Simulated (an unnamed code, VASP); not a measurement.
## GaHN (zigzag GaN ribbon N=2 H edges) in two plane-wave programs

One calculation is typed for both programs; each brings its own data sets. How far apart do they land? The cell is taken from a series of runs on this material, whose earlier steps may have relaxed, scaled, displaced or heated it; both programs get it as it stands.

Calculated with the unnamed code; plane waves, with VASP 6.6.1 beside it; PBE, LDA and PBEsol.

## Step 1: Starting point

The cell holds 6 atoms: 2 H, 2 Ga and 2 N. Cell: a = 13.250 Å, b = 7.000 Å, c = 3.218 Å, α = 90.0°, β = 90.0°, γ = 90.0°. Vacuum lies along a and b. The structure's axis is c.

Coordinates:

```xyz
6
Lattice="13.2500 0.0000 0.0000 0.0000 7.0000 0.0000 0.0000 0.0000 3.2177" Properties=species:S:1:pos:R:3
H     3.4850    3.5000    0.0000
H     9.7237    3.5000    0.0000
Ga    5.0415    3.5000    0.0000
Ga    7.8346    3.5000    1.6089
N     8.7066    3.5000    0.0000
N     5.9786    3.5000    1.6089
```

## Step 2: VASP: single point, PBE

With cell and atoms fixed, the geometry can't cause a difference; cores, projectors, grids and the points listed under the comparison can.

Lines of VASP's logs that name or quote its potential files are left out.

File INCAR:

```
SYSTEM = GaHN
PREC = Accurate
ENCUT = 520
EDIFF = 1E-06
NELM = 120
ISMEAR = -1
SIGMA = 0.05
LREAL = .FALSE.
ALGO = Normal
GGA = PE
NBANDS = 25
LORBIT = 11
LWAVE = .FALSE.
LCHARG = .FALSE.
ISIF = 2
LASPH = .TRUE.
GGA_COMPAT = .FALSE.
EFERMI = MIDGAP
KPAR = 2
```

File POSCAR:

```
GaHN
1.0
   13.2500000000      0.0000000000      0.0000000000
    0.0000000000      7.0000000000      0.0000000000
    0.0000000000      0.0000000000      3.2177285074
H Ga N
2 2 2
Direct
    0.2630222520      0.5000000000      0.0000000000
    0.7338611470      0.5000000000      0.0000000000
    0.3804915290      0.5000000000      0.0000000000
    0.5912877690      0.5000000000      0.5000000000
    0.6571011280      0.5000000000      0.0000000000
    0.4512173080      0.5000000000      0.5000000000
```

File KPOINTS:

```
Automatic mesh
0
Gamma
1 1 25
0 0 0
```

PAW data sets: H, Ga_d and N (PBE family, release 64).

Run with:

```console
$ mpirun -np 2 vasp_std
```

Numbers of over 12 decimals in the logs are rounded to 6 here.

Log:

```text
[banner, memory and clock lines left out]
running    2 mpi-ranks, on    1 nodes
 distrk:  each k-point on    1 cores,    2 groups
 distr:  one band on    1 cores,    1 groups

 POSCAR found type information on POSCAR H GaN
 POSCAR found :  3 types and       6 ions
 LDA part: xc-table for (Slater+PW92), standard interpolation
 POSCAR, INCAR and KPOINTS ok, starting setup
 FFT: planning ... GRIDC
 FFT: planning ... GRID_SOFT
 FFT: planning ... GRID
 WAVECAR not read
 entering main loop
       N       E                     dE             d eps       ncg     rms          rms(c)
DAV:   1     0.272463234271E+03    0.27246E+03   -0.16968E+04   698   0.139E+03
DAV:   2     0.174132500210E+02   -0.25505E+03   -0.24695E+03   820   0.315E+02
DAV:   3    -0.332677398616E+02   -0.50681E+02   -0.50437E+02   774   0.135E+02
DAV:   4    -0.361139722207E+02   -0.28462E+01   -0.28383E+01  1012   0.377E+01
DAV:   5    -0.361540244488E+02   -0.40052E-01   -0.40018E-01   828   0.395E+00    0.133E+01
DAV:   6    -0.296963651125E+02    0.64577E+01   -0.28255E+01  1260   0.584E+01    0.434E+00
DAV:   7    -0.297629480810E+02   -0.66583E-01   -0.32075E+00   757   0.139E+01    0.358E+00
DAV:   8    -0.296212447398E+02    0.14170E+00   -0.73706E-01   901   0.104E+01    0.106E+00
DAV:   9    -0.295652071801E+02    0.56038E-01   -0.33043E-01  1003   0.828E+00    0.404E-01
DAV:  10    -0.295665328169E+02   -0.13256E-02   -0.35147E-02   818   0.253E+00    0.261E-01
DAV:  11    -0.295678416160E+02   -0.13088E-02   -0.18147E-02   740   0.132E+00    0.174E-01
DAV:  12    -0.295682657646E+02   -0.42415E-03   -0.42968E-03   920   0.665E-01    0.675E-02
DAV:  13    -0.295694352387E+02   -0.11695E-02   -0.16529E-03   725   0.438E-01    0.510E-02
DAV:  14    -0.295697734568E+02   -0.33822E-03   -0.43576E-04   841   0.357E-01    0.405E-02
DAV:  15    -0.295699397221E+02   -0.16627E-03   -0.22287E-04   725   0.185E-01    0.150E-02
DAV:  16    -0.295702589558E+02   -0.31923E-03   -0.11895E-04  1062   0.871E-02    0.152E-02
DAV:  17    -0.295708950174E+02   -0.63606E-03   -0.12608E-04   684   0.116E-01    0.527E-03
DAV:  18    -0.295710094063E+02   -0.11439E-03   -0.34945E-05   780   0.469E-02    0.312E-03
DAV:  19    -0.295710354097E+02   -0.26003E-04   -0.75389E-06   718   0.150E-02    0.113E-03
DAV:  20    -0.295710392240E+02   -0.38143E-05   -0.65053E-07   612   0.118E-02    0.735E-04
DAV:  21    -0.295710433912E+02   -0.41672E-05   -0.51966E-07   492   0.497E-03    0.519E-04
DAV:  22    -0.295710457456E+02   -0.23544E-05   -0.36625E-07   482   0.398E-03    0.327E-04
DAV:  23    -0.295710462728E+02   -0.52713E-06   -0.83364E-08   521   0.289E-03
   1 F= -.29571046E+02 E0= -.29571046E+02  d E =-.475447E-13
```

Hardware: 2 MPI ranks of AMD EPYC 7R43 (Zen 3), shared host.

OUTCAR, selected parts (step 2):

```text
ion  position               nearest neighbor table
   1  0.263  0.500  0.000-   3 1.56
   2  0.734  0.500  0.000-   5 1.02
   3  0.380  0.500  0.000-   1 1.56   6 1.86   6 1.86
   4  0.591  0.500  0.500-   5 1.83   5 1.83   6 1.86
   5  0.657  0.500  0.000-   2 1.02   4 1.83   4 1.83
   6  0.451  0.500  0.500-   4 1.86   3 1.86   3 1.86

  LATTYP: Found a simple orthorhombic cell.
 ALAT       =     3.2177285074
 B/A-ratio  =     2.1754476749
 C/A-ratio  =     4.1178116704

 Subroutine GETGRP returns: Found  4 space group operations
 (whereof  4 operations were pure point group operations)

The static configuration has the point symmetry C_2v.

 Found     13 irreducible k-points:

   k-points           NKPTS =     13   k-points in BZ     NKDIM =     13   number of bands    NBANDS=     25

   dimension x,y,z NGX =   100 NGY =   54 NGZ =   24
   dimension x,y,z NGXF=   200 NGYF=  108 NGZF=   48

   ENCUT  =  520.0 eV  38.22 Ry    6.18 a.u.  24.64 13.02  5.98*2*pi/ulx,y,z

   NELECT =      38.0000    total number of electrons

 k-points in reciprocal lattice and weights: Automatic mesh
   0.00000000  0.00000000  0.00000000       0.040
   0.00000000  0.00000000  0.04000000       0.080
   0.00000000  0.00000000  0.08000000       0.080
   0.00000000  0.00000000  0.12000000       0.080
   0.00000000  0.00000000  0.16000000       0.080
   0.00000000  0.00000000  0.20000000       0.080
   0.00000000  0.00000000  0.24000000       0.080
   0.00000000  0.00000000  0.28000000       0.080
   0.00000000  0.00000000  0.32000000       0.080
   0.00000000  0.00000000  0.36000000       0.080
   0.00000000  0.00000000  0.40000000       0.080
   0.00000000  0.00000000  0.44000000       0.080
   0.00000000  0.00000000  0.48000000       0.080

 average (electrostatic) potential at core
       1 -38.7436       2 -41.5426       3 -72.5011       4 -72.3768       5 -70.7950
       6 -70.7208

 E-fermi :  -2.1900

 k-point     1 :       0.0000    0.0000    0.0000
  band No.  band energies     occupation
    ...
     15      -5.7243      2.00000
     16      -5.4149      2.00000
     17      -4.9907      2.00000
     18      -4.5696      2.00000
     19      -4.4773      2.00000
     20      -0.6606      0.00000
     21       0.5121      0.00000
     22       0.7788      0.00000
     23       1.2857      0.00000
     24       1.8349      0.00000
    ...

 k-point     2 :       0.0000    0.0000    0.0400
  band No.  band energies     occupation
    ...
     15      -5.7065      2.00000
     16      -5.4981      2.00000
     17      -5.0060      2.00000
     18      -4.5557      2.00000
     19      -4.5468      2.00000
     20      -0.6040      0.00000
     21       0.5560      0.00000
     22       0.7847      0.00000
     23       1.3133      0.00000
     24       1.8729      0.00000
    ...

 k-point     3 :       0.0000    0.0000    0.0800
  band No.  band energies     occupation
    ...
     15      -5.7205      2.00000
     16      -5.6534      2.00000
     17      -5.0933      2.00000
     18      -4.7034      2.00000
     19      -4.5146      2.00000
     20      -0.4507      0.00000
     21       0.6743      0.00000
     22       0.8012      0.00000
     23       1.3946      0.00000
     24       1.9825      0.00000
    ...

  Total       -0.1470053      0.2216852     -0.1690641      0.0000000      0.0000000      0.0000000
  in kB       -0.7891878      1.1901013     -0.9076086      0.0000000      0.0000000      0.0000000
  external PRESSURE =      -0.1688984 kB  Pullay stress =       0.0000000 kB

  energy-cutoff  :      520.00
  volume of cell :      298.44
      direct lattice vectors                 reciprocal lattice vectors
    13.250000000  0.000000000  0.000000000     0.075471698  0.000000000  0.000000000
     0.000000000  7.000000000  0.000000000     0.000000000  0.142857143  0.000000000
     0.000000000  0.000000000  3.217728507     0.000000000  0.000000000  0.310778239

 POSITION                                       TOTAL-FORCE (eV/Angst)
 -----------------------------------------------------------------------------------
      3.48504      3.50000      0.00000         0.022982      0.000000      0.000000
      9.72366      3.50000      0.00000         0.002499      0.000000      0.000000
      5.04151      3.50000      0.00000        -0.010888      0.000000      0.000000
      7.83456      3.50000      1.60886         0.008235      0.000000      0.000000
      8.70659      3.50000      0.00000        -0.022619      0.000000      0.000000
      5.97863      3.50000      1.60886        -0.000209      0.000000      0.000000
 -----------------------------------------------------------------------------------
    total drift:                                0.000402      0.000000      0.000008

  FREE ENERGIE OF THE ION-ELECTRON SYSTEM (eV)
  ---------------------------------------------------
  free  energy   TOTEN  =       -29.5710462728 eV

  energy  without entropy=      -29.5710462728  energy(sigma->0) =      -29.57104627

 total charge
# of ion       s       p       d       tot
------------------------------------------
    1        0.534   0.010   0.000   0.544
    2        0.635   0.086   0.000   0.721
    3        0.870   0.880  10.092  11.842
    4        0.833   0.931  10.162  11.926
    5        1.209   2.620   0.000   3.829
    6        1.219   2.505   0.000   3.724
--------------------------------------------------
tot          5.300   7.031  20.254  32.585

[... 3 further parts left out ...]
```

## Step 3: unnamed code: single point, PBE

The unnamed code runs on its default PAW (the set named soft_2) files.

The same cell, functional, mesh and smearing now go to the unnamed code, which takes its cutoff from its data sets.

File input.yaml:

```yaml
crystal:
  lattice:
    - [13.25, 0.0, 0.0]
    - [0.0, 7.0, 0.0]
    - [0.0, 0.0, 3.2177285074]
  atoms:
    - { symbol: H, position: [0.263022252, 0.5, 0.0] }
    - { symbol: Ga, position: [0.380491529, 0.5, 0.0] }
    - { symbol: "N", position: [0.657101128, 0.5, 0.0] }
    - { symbol: H, position: [0.733861147, 0.5, 0.0] }
    - { symbol: "N", position: [0.451217308, 0.5, 0.5] }
    - { symbol: Ga, position: [0.591287769, 0.5, 0.5] }
kpoints:
  mp_grid: { grid: [1, 1, 25] }
  band_path: { path: ["Γ", Z], npoints: 50 }
scf:
  occupations: { method: fermi_dirac, width: 0.05 }
hamiltonian:
  xc: pbe
output:
  transmission:
    e_range: [-2, 2]
    de: 0.035
    kmesh: [1, 1]
    reduced_basis: true
    leads: [[0, 0]]
  dos: { e_range: [-5, 4] }
  write_potential: true
  write_density: true
  volumetric_format: npy
  elf: true
```

Run with:

```console
$ dft run input.yaml --threads 8 --pin off --max-ram 16384MiB --backend cpu --events-out ev --progress --plain --runs-dir out
```

Log:

```text
Engine: dft, x86_64-unknown-linux-gnu
Pseudopotentials: kind: paw
Pseudopotential: H, paw, valence charge 1, recommended cutoff 420 eV (normal), H.paw
Pseudopotential: Ga, paw, valence charge 13, recommended cutoff 420 eV (normal), Ga.paw
Pseudopotential: N, paw, valence charge 5, recommended cutoff 420 eV (normal), N.paw
Functional definition: PBE
  parameter kappa = 0.804
  parameter beta = 0.066725
  exchange = pbe_x(kappa = kappa, mu = beta*pi^2/3)
  correlation = pbe_c(beta = beta)
Crystal: 6 atoms, lattice volume = 298.444 Å³
Basis set: ecut = 420 eV, 5845 PW (Γ)
Bands: 25, of which v1, the nominal top of the filled ones, is band 19 counted from 1 (18 counted from 0)
Symmetry: 4 space group operations
Space group: Pmm2 (ITA 25), of the structure as read, at distance tolerance 6.7e-5 Å
k-points: 13 of 25
Non-local potential: H, projectors of the file, l = 0: 2, l = 1: 1
Non-local potential: Ga, projectors of the file, l = 0: 2, l = 1: 2, l = 2: 3, l = 3: 1
Non-local potential: N, projectors of the file, l = 0: 2, l = 1: 2, l = 2: 1
PAW form: soft (Blöchl's): semilocal exchange-correlation on the pseudo side does not see the compensation charge
PAW one-centre angular grid: H, 110 points (default); XC on 64 Gauss nodes
PAW one-centre angular grid: Ga, 590 points (default); XC on 64 Gauss nodes
PAW one-centre angular grid: N, 110 points (default); XC on 64 Gauss nodes
Initial density: superposition of atomic densities (neutral atoms: chi_scale 0, normalization atom), corrected by the library's trained network
Initial wavefunctions: pseudopotential atomic-orbital guess
Functional: x = pbe(κ = 0.804, μ = 0.219515), c = pbe(β = 0.066725)
SCF iter   1: F=—  HF=-8366.032983 eV  |F-HF|=—  |Δ(HF+E_count)|=         —  Δρ=2.15e-3  dr2=1.39e-2  ethr=1.77e-3  ⟨swp⟩=7.2  Hψ=1755  notcnv=0
preconditioner: auto → Resta (q_TF=auto, 1.935 Å⁻¹)  ε∞=1.8  [insulator: Δε(μ)=3.040 eV  Ē_g=14.791 eV  σ=0.050 eV  W_gap=1.00  n_scr=28 (ndim 8)  ℏωp=13.3 eV  f_vac=0.685  D(μ)=0.00/eV (n_scr^D=0)  ε∞_Penn≈1.8  vacuum switching on, ρ_ref=1.6e-2 e/Å³]
SCF iter   2: F=—  HF=-8366.037827 eV  |F-HF|=—  |Δ(HF+E_count)|=   4.84e-3  Δρ=1.22e-3  dr2=4.80e-3  ethr=3.67e-5  ⟨swp⟩=2.0  Hψ=579  notcnv=0  defer=21
SCF iter   3: F=—  HF=-8366.039015 eV  |F-HF|=—  |Δ(HF+E_count)|=   1.19e-3  Δρ=5.94e-4  dr2=1.06e-3  ethr=1.26e-5  ⟨swp⟩=2.0  Hψ=552  notcnv=0  defer=21
SCF iter   4: F=—  HF=-8366.039549 eV  |F-HF|=—  |Δ(HF+E_count)|=   5.34e-4  Δρ=2.89e-4  dr2=2.32e-4  ethr=2.78e-6  ⟨swp⟩=2.0  Hψ=439  notcnv=0  defer=21
SCF iter   5: F=—  HF=-8366.039730 eV  |F-HF|=—  |Δ(HF+E_count)|=   1.81e-4  Δρ=6.70e-5  dr2=1.53e-5  ethr=6.11e-7  ⟨swp⟩=2.0  Hψ=442  notcnv=0  defer=21
SCF iter   6: F=—  HF=-8366.039759 eV  |F-HF|=—  |Δ(HF+E_count)|=   2.86e-5  Δρ=1.77e-5  dr2=9.91e-7  ethr=4.02e-8  ⟨swp⟩=2.0  Hψ=469  notcnv=0  defer=21
SCF iter   7: F=-8366.039759 eV  HF=-8366.039759 eV  |F-HF|=2.32e-8  |Δ(HF+E_count)|=   6.76e-7  Δρ=5.90e-6  dr2=8.31e-8  ethr=2.63e-10  ⟨swp⟩=8.6  Hψ=1426  notcnv=0
SCF 1 converged in 7 iterations: F = -8366.039759 eV  dr2 = 8.31e-8
  greatest PAW one-centre occupation: 0.996 electrons in one spin orbital (limit 2), on the Ga atom at site 5 (counted from 0), in its partial waves of l = 2
NSCF: frozen V_eff on 51 k-points
transmission: 4 of 24 steps passed
transmission: 8 of 24 steps passed
[...]
transmission: 24 of 24 steps passed
WARN: The output density's exchange-correlation potential varies sharply where the density is thin. Do not read a vacuum level from v_tot or v_xc, or from such a field of the output density. On a cell that repeats whose density bears no net charge and no dipole along the vacuum's axis use v_es (v_loc + v_h of the components); under efield.dipole_correction with no amplitude use v_es + v_field, which holds any externa [...]
Second SCF, for the conductance: iteration 1, dr2 9.047e-8 eV
Second SCF, for the conductance: iteration 2, dr2 2.211e-8 eV
transmission: 4 of 24 steps passed
transmission: 8 of 24 steps passed
[...]
transmission: 24 of 24 steps passed
SCF converged after 7 iterations
Free energy (F): -8366.039759 eV
Harris-Foulkes:  -8366.039759 eV  (|F-HF|=2.32e-8)
Internal energy: -8366.039759 eV  (E = F + TS)
E sigma→0 (E₀):  -8366.039759 eV
Fermi energy:    -1.476726 eV
--- Per-component energies (eV) ---
  E_band       = -473.110219
  E_kinetic    = 516.796876
  E_local      = -12278.929341  (includes V_loc(G=0)·N_el)
  E_nonlocal   = 947.256189
  E_hartree    = 5747.880398
  E_xc         = -273.023768
  E_vxc        = -287.415917  (∫ρ·V_xc dr)
  E_paw        = -4236.320050  (= ΣΔE_a)
  E_vpaw       = -866.575010  (= ΣTr[D̂ρ^β])
  E_aug_tail   = -0.002597  (compensation charges beyond the density's cutoff)
  E_ewald      = 1210.302533
  E_smearing   = -0.000000  (= −TS)
  E_closure    = -0.000000  (closes the sum)
  Σ components = -8366.039759   (vs F -8366.039759, Δ=0.00e0)
--- Band table (eV; the first three rows and the last of 13) ---
  k-point 0: bands = [... 15 lower, -4.7244, -4.3001, -3.8843, -3.7848, 0.0215, 1.1984, 1.4718, 1.9717, ... 2 higher]
  k-point 1: bands = [... 15 lower, -4.8075, -4.3156, -3.8704, -3.8544, 0.0782, 1.2422, 1.4777, 1.9994, ... 2 higher]
  k-point 2: bands = [... 15 lower, -4.9683, -4.4034, -4.0110, -3.8292, 0.2316, 1.3604, 1.4945, 2.0807, ... 2 higher]
  k-point 12: bands = [... 15 lower, -5.7147, -5.0394, -3.3683, -3.0385, 1.3171, 2.2333, 2.3768, 3.2421, ... 2 higher]
--- Transmission ---
  basis      : 819 plane waves across, 4 finite elements along
  points     : 1, standing for a mesh of 1 x 1
  filling    : by a second SCF (2 iterations) under fermi_dirac of width 0.025852 eV on a mesh of 1 x 1 x 32, whose Fermi level is -1.489029 eV
  energies   : 115 from -2.000000 to 1.990000 eV about the Fermi level, 0.035000 eV apart; the leads are filled to 0.000000 eV, and channels, transmission and decay are at -0.005000 eV
  crystal 0  : H2Ga2N2, at the sites [0, 0], period 3.2177 Å: whole cells are its period
    offset         : up to 0.0000 Å between an atom of the period and one for which it stands
    filled         : 0.5 meV over the level at which it is neutral
    channels       : 0.000000e0 a spin
    conductance    : 4.6700e-12 S/m² at 300 K; may be off by some 0.6 % by where its bands' edges are placed, 1.1 % from the distance to neutral
    slowest decay  : 0.2686 /Å at (0.0000, 0.0000)
```

The job ended after 33 s (8 threads of AMD EPYC 9R45 (Zen 5), shared host; peak memory 1.5 GiB).

## Step 4: Comparison

Known differences besides the potentials themselves: the cutoff is 420 eV in the unnamed code and 520 eV in VASP. Total energies have different zeros and are not compared.

Compared:

```tsv
quantity	unnamed code	VASP	difference
gap on the k mesh (eV)	3.056	3.059	-0.003
```

A gap on the mesh is an upper bound, since the band edges may lie between its points.

## Step 5: VASP: single point, LDA

A single point takes one fixed geometry, so differences don't come from the geometry; what else differs is listed under the comparison.

INCAR: that of step 2 with these lines changed.

```diff
@@ -9,3 +9,3 @@
 ALGO = Normal
-GGA = PE
+GGA = PW92
 NBANDS = 25
```

POSCAR is that of step 2.

File KPOINTS:

```
Automatic mesh
0
Gamma
1 1 19
0 0 0
```

PAW data sets: H, Ga_d and N (LDA family, release 64).

Run with:

```console
$ mpirun -np 2 vasp_std
```

Log:

```text
[banner, memory and clock lines left out]
running    2 mpi-ranks, on    1 nodes
[...]
|                                                                             |
|               ----> ADVICE to this user running VASP <----                  |
|                                                                             |
|     You enforced a specific xc type in the INCAR file but a different       |
|     [... a line on the potential file left out ...]
|     I HOPE YOU KNOW WHAT YOU ARE DOING!                                     |
|                                                                             |

 LDA part: xc-table for (Slater(with rela. corr.)+PW92), standard interpolation
 POSCAR, INCAR and KPOINTS ok, starting setup
[...]
entering main loop
       N       E                     dE             d eps       ncg     rms          rms(c)
DAV:   1     0.270089783335E+03    0.27009E+03   -0.17000E+04   532   0.139E+03
DAV:   2     0.138385011281E+02   -0.25625E+03   -0.24738E+03   660   0.313E+02
DAV:   3    -0.358818147926E+02   -0.49720E+02   -0.49456E+02   559   0.134E+02
DAV:   4    -0.391302583929E+02   -0.32484E+01   -0.32376E+01   807   0.383E+01
[...]
DAV:  21    -0.324484197712E+02   -0.38467E-05   -0.67334E-07   399   0.754E-03    0.942E-04
DAV:  22    -0.324484224680E+02   -0.26968E-05   -0.42974E-07   387   0.548E-03    0.362E-04
DAV:  23    -0.324484231233E+02   -0.65527E-06   -0.11596E-07   409   0.268E-03
   1 F= -.32448423E+02 E0= -.32448423E+02  d E =-.301360E-13
```

Hardware: 2 MPI ranks of AMD EPYC 7R43 (Zen 3), shared host.

Parts of OUTCAR (step 5):

```text
  Total       -2.4685038      0.2044163     -4.0258151      0.0000000      0.0000000      0.0000000
  in kB      -13.2519888      1.0973945    -21.6123054      0.0000000      0.0000000      0.0000000
  external PRESSURE =     -11.2556332 kB  Pullay stress =       0.0000000 kB

 POSITION                                       TOTAL-FORCE (eV/Angst)
 -----------------------------------------------------------------------------------
      3.48504      3.50000      0.00000         0.180443      0.000000      0.000000
      9.72366      3.50000      0.00000         0.125827      0.000000      0.000000
      5.04151      3.50000      0.00000         0.421229      0.000000      0.000000
      7.83456      3.50000      1.60886        -0.091549      0.000000      0.000000
      8.70659      3.50000      0.00000        -0.684077      0.000000      0.000000
      5.97863      3.50000      1.60886         0.048127      0.000000      0.000000
 -----------------------------------------------------------------------------------
    total drift:                                0.000295      0.000000      0.000002

  FREE ENERGIE OF THE ION-ELECTRON SYSTEM (eV)
  ---------------------------------------------------
  free  energy   TOTEN  =       -32.4484231233 eV

  energy  without entropy=      -32.4484231233  energy(sigma->0) =      -32.44842312

[... 1 part as in an earlier step ...]

[... 2 further parts left out ...]
[key lines of the parts left out:]
E-fermi :  -2.3974
```

(Continued in part 2 of 2.)

[Lines on the potential files, build, host, timing and source positions are cut from VASP's logs without a mark.]

[Logs are printed without paths, hosts, clocks, repeated set-up lines and the standing remarks that a program may print on its own settings, such as how far it seeks lower states.]

[Hosts, paths, dates, database ids (printed as entryN), source tags and the programs' standing remarks are cut or masked in the printed files.]

[VASP runs that did not converge can be left out without a line of their own.]
